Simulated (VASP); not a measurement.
Input of a VASP 6.6.1 run:

The input INCAR:

```
PREC = Accurate ; ENCUT = 520
EDIFF = 1E-6 ; ISMEAR = 0
SIGMA = 0.05 ; LREAL = False
LASPH = True ; NELM = 120
ALGO = Normal ; ISIF = 2
LWAVE = False ; LCHARG = False
LDIPOL = True ; IDIPOL = 3
DIPOL = 0.5 0.5 0.501 ; GGA = PS
IBRION = 2 ; NSW = 90
EDIFFG = -0.02 ; KPAR = 2
```

The input KPOINTS:

```
Automatic mesh
0
Gamma
  10 10 1
```

File POSCAR:

```
Si8H
1.0
    3.8436203400      0.0000000000      0.0000000000
   -1.9218101200      3.3286729000      0.0000000000
    0.0000000000      0.0000000000     30.5182783600
Si H
8 1
Direct
    0.0000000000      0.0000000000      0.3574717800
    0.6666670000      0.3333330000      0.3831802900
    0.6666670000      0.3333330000      0.4603058100
    0.3333330000      0.6666670000      0.4860143100
    0.3333330000      0.6666670000      0.5631398300
    0.0000000000      0.0000000000      0.5888483400
    0.0000000000      0.0000000000      0.6659705800
    0.6666670000      0.3333330000      0.6916790900
    0.0000000000      0.0000000000      0.3083209100
```

Potentials or basis: VASP PAW PBE potentials, release 64 (Si, H).

Launch:

```console
$ cat potpaw_PBE.64/Si/POTCAR potpaw_PBE.64/H/POTCAR > POTCAR
$ mpirun -np 2 vasp_std > vasp.out
```

Problem. Predict the energy gained by relaxing.

Solution. 7.2 meV/atom.

Problem. Predict the band gap on the k mesh.

Solution. None (metal or under the smearing width).

Final structure:
```cif
data_structure
_symmetry_space_group_name_H-M 'P 1'
_symmetry_Int_Tables_number 1
_cell_length_a 3.8436
_cell_length_b 3.8436
_cell_length_c 30.5183
_cell_angle_alpha 90.000
_cell_angle_beta 90.000
_cell_angle_gamma 120.000
_cell_volume 390.46
loop_
_atom_site_label
_atom_site_type_symbol
_atom_site_fract_x
_atom_site_fract_y
_atom_site_fract_z
_atom_site_occupancy
Si1 Si 0.00000 0.00000 0.35882 1
Si2 Si 0.66667 0.33333 0.38368 1
Si3 Si 0.66667 0.33333 0.46071 1
Si4 Si 0.33333 0.66667 0.48637 1
Si5 Si 0.33333 0.66667 0.56370 1
Si6 Si 0.00000 0.00000 0.58891 1
Si7 Si 0.00000 0.00000 0.66658 1
Si8 Si 0.66667 0.33333 0.68676 1
H1 H 0.00000 0.00000 0.30940 1
```

Cost: the PBEsol relaxation behind this (9 atoms in its input) needed 27 min of wall time on 2 MPI ranks of Intel Xeon Platinum 8175M (Skylake/Cascade Lake). The host was shared with other jobs, which can slow a run.
